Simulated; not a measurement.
**rocksalt-structured LaTe**

**The experiment.** The Crystallography Open Database holds a cell as deposited of cubic LaTe (space group Fm-3m), temperature not stated (1966): a = 6.429 Å, 33.22 Å³/atom.

The computed numbers are results of HSE06, scalar-relativistic (no spin polarisation) in a plane-wave PAW code at 420 eV, Γ-centred 6×6×6 mesh, 0.05 eV Gaussian smearing; PAW files: the program's generated set soft_2.

```
CELL_PARAMETERS angstrom
0.00000 3.22700 3.22700
3.22700 0.00000 3.22700
3.22700 3.22700 0.00000
ATOMIC_POSITIONS crystal
La 0.50000 0.50000 0.50000
Te 0.00000 0.00000 0.00000
```

The start was a prototype's sites filled with these elements; the Crystallography Open Database holds the compound in this structure.

The cell above was scaled in volume, its shape and atoms being fixed by the lattice's symmetry. Energies are counted from the cell above.

The volume is at zero pressure for this level.

```tsv
V (Å³/atom)	ΔE (meV/atom)	P from the stress (GPa)
32.260	10.89	2.69
32.932	2.63	1.27
33.604	0.00	0.00
34.276	2.44	-1.14
34.949	9.40	-2.16
```

Q: Do the energies and the pressures agree? Compare −ΔE/ΔV between neighbouring points (1 meV/Å³ = 0.1602 GPa) with the mean of their pressures.

A: 
```tsv
interval (Å³/atom)	−ΔE/ΔV (GPa)	mean P (GPa)
32.26 to 32.93	2.0	2.0
32.93 to 33.60	0.6	0.6
33.60 to 34.28	-0.6	-0.6
34.28 to 34.95	-1.7	-1.7
```
They differ by 0.01 GPa at most.

Q: What do the two routes give for V0, B0 and B0′?

A: A third-order Birch–Murnaghan fit of the energies: V0 = 33.60 Å³/atom, B0 = 60 GPa, B0′ = 4.5. A polynomial of P in ln V, with B = −dP/d ln V at P = 0: V0 = 33.61 Å³/atom, B0 = 60 GPa, B0′ = 4.4.

B0·V0 = 60.2 GPa × 33.60 Å³ = 12.63 eV/atom sets the scale: near the minimum ΔE ≈ ½ B0 V0 x², with x = V/V0 − 1, and a pressure of 0.6 GPa squeezes the volume by about 1 %. At the ends of the curve: x = −4.0 % predicts 10.1 meV/atom and the run gives 10.9; x = +4.0 % predicts 10.1 meV/atom and the run gives 9.4. Compression costs more and expansion less than the parabola says, since the crystal stiffens as it shrinks; B0′ measures that.

**Against experiment.** HSE06 gives 6.454 Å and 33.60 Å³/atom, +1.2 % in volume (+0.4 % in length) from the database's cell. The static lattice lacks zero-point motion and thermal expansion, roughly 0.6 to 1.5 % in volume at 300 K (room temperature assumed) by Grüneisen's rule, γ·3k_BT/(B0·V0) with γ of 1 to 2.5, so this level's own overestimate is larger than the figure, nearer 1.8 to 2.7 %.

These numbers lack spin–orbit coupling. The cell is a metal with an odd number of electrons, and spin polarisation wasn't tried. Pressures of hybrids are less tightly converged. For a metal under a hybrid functional this mesh is coarse.

The equation of state describes a moderately stiff crystal, with energies and stresses both giving a bulk modulus of 60 GPa. In the usual picture of LaTe, lanthanum is trivalent: two of its valence electrons fill the Te 5p shell and the third enters a band of mainly La 5d character, which makes the compound a metal rather than a simple divalent salt. Cohesion is then largely ionic, with a contribution from the d electron. The stiffening under compression follows from the overlap repulsion between neighbouring ion shells, which rises much faster on shortening than the electrostatic attraction does.

The slightly large cell suggests mild underbinding, possibly from missing dispersion between the polarisable Te ions, though the PAW sets or vacancies in the measured sample could also contribute; one volume curve can't separate these. Nor does the smooth curve establish that rocksalt remains the preferred structure under pressure, since no competing phase, such as the CsCl type, was computed.

Cost: 5 of the runs behind this (HSE06 single point; inputs of 2 atoms) took 23 s to 2.6 min of wall time each (median 24 s), on 4 threads of Arm Neoverse V2. Launch command: `dft run input.yaml --threads 4 --pin off --max-ram 8192MiB --backend cpu --events-out ev --progress --plain --runs-dir out`. The hosts were shared, and the program was a development build.
